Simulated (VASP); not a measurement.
**LaSb in VASP: one cell, several levels of theory**

What does VASP give for zincblende LaSb, under +2.8 % biaxial strain in x and y, free along z, the cell held fixed? Runs: PBE, r2SCAN. The results are then set beside those of the unnamed code for the same cell. This is a trial cell built on a prototype, not taken from a measured structure, and it needn't be the compound's ground state.

Code: VASP 6.6.1. PAW datasets, plane waves. Computed, not measured; no magnetism was allowed, and the structure may never have been made.

### 1 Starting point

The cell comes from an earlier relaxation with r2SCAN in another program, then strained, with the atoms relaxed again.

The symmetry is I-4m2 (No. 119, tetragonal); a = 5.289 Å, c = 6.836 Å in the conventional setting, 47.81 Å³ an atom. Around La lie 4 Sb at 3.15 Å; around Sb lie 4 La at 3.15 Å.

Structure file:

Space group I-4m2 (No. 119). a = 5.289 Å, b = 5.289 Å, c = 6.836 Å, α = 90.00°, β = 90.00°, γ = 90.00°
```
atom  site  symmetry       x       y       z
  La    2a      -4m2  0.0000  0.0000  0.0000
  Sb    2c      -4m2  0.0000  0.5000  0.2500
```

### 2 PBE

Contents of INCAR:

```
ENCUT = 520.000000
SIGMA = 0.020000
EDIFF = 1.00e-07
GGA = PE
PREC = Accurate
IBRION = -1
ISIF = 2
ISMEAR = -1
NBANDS = 15
NELM = 120
NSW = 0
LASPH = .TRUE.
LCHARG = .FALSE.
LWAVE = .FALSE.
LREAL = .FALSE.
```

Contents of KPOINTS:

```
KPOINTS created by Atomic Simulation Environment
0
Gamma
6 6 6
0 0 0
```

Contents of KPOINTS_OPT:

```
special points
6
Reciprocal
0.0000000000 0.0000000000 0.0000000000 1
-0.5000000000 -0.5000000000 0.0000000000 1
-0.3750000000 -0.3750000000 0.2500000000 1
-0.3750000000 0.0000000000 0.3750000000 1
0.0000000000 0.0000000000 0.5000000000 1
-0.5000000000 -0.2500000000 0.2500000000 1
```

Contents of POSCAR:

```
La Sb
 1.0000000000000000
     0.0000000000000000    3.7398988514000000    3.4180170750999999
     3.7398988514000000    0.0000000000000000    3.4180170750999999
     3.7398988514000000    3.7398988514000000    0.0000000000000000
 La  Sb
   1   1
Cartesian
  0.0000000000000000  0.0000000000000000  0.0000000000000000
  1.8699494256999998  1.8699494256999998  1.7090085375499997
```

The run uses the recommended PBE PAW datasets (16 valence electrons a neutral cell).

The run is started by

```sh
> mpirun -np 1 vasp_std
```

### 3 r2SCAN

Contents of INCAR:

```
ENCUT = 520.000000
SIGMA = 0.010000
EDIFF = 1.00e-07
ALGO = Normal
METAGGA = R2SCAN
PREC = Accurate
IBRION = -1
ISIF = 2
ISMEAR = 0
NBANDS = 15
NELM = 120
NSW = 0
LASPH = .TRUE.
LCHARG = .TRUE.
LELF = .TRUE.
LWAVE = .FALSE.
LREAL = .FALSE.
```

KPOINTS is that of step 2.

KPOINTS_OPT is that of step 2.

POSCAR is that of step 2.

**Question.** What will these runs give? Wanted: for each run, gap; pressure; the unnamed code: gap; the unnamed code: pressure.

As calculated:

```
 level  gap (eV)  pressure (GPa)  unnamed: gap (eV)  unnamed: pressure (GPa)
   PBE      1.20            0.11              1.21                    0.13
r2SCAN      1.43            0.03              1.44                    0.06
```

The gap spans 1.20 eV (PBE) to 1.43 eV (r2SCAN). Spin-orbit coupling is left out, though the cell holds La (Z = 57); in an element this heavy it can shift bands and gaps by tenths of an eV. The two programs agree on the gap within 0.02 eV, far less than the spread between functionals. Each program uses its own PAW datasets and cutoff. VASP's cell holds 16 valence electrons and the unnamed code's 26.

Wall time of the runs with 2 atoms in the input: PBE single point, 32 s; r2SCAN single point, 2.7 min. They ran on one MPI rank of Intel Xeon 6975P-C. This isn't a like-for-like benchmark. The hosts were shared with other jobs.
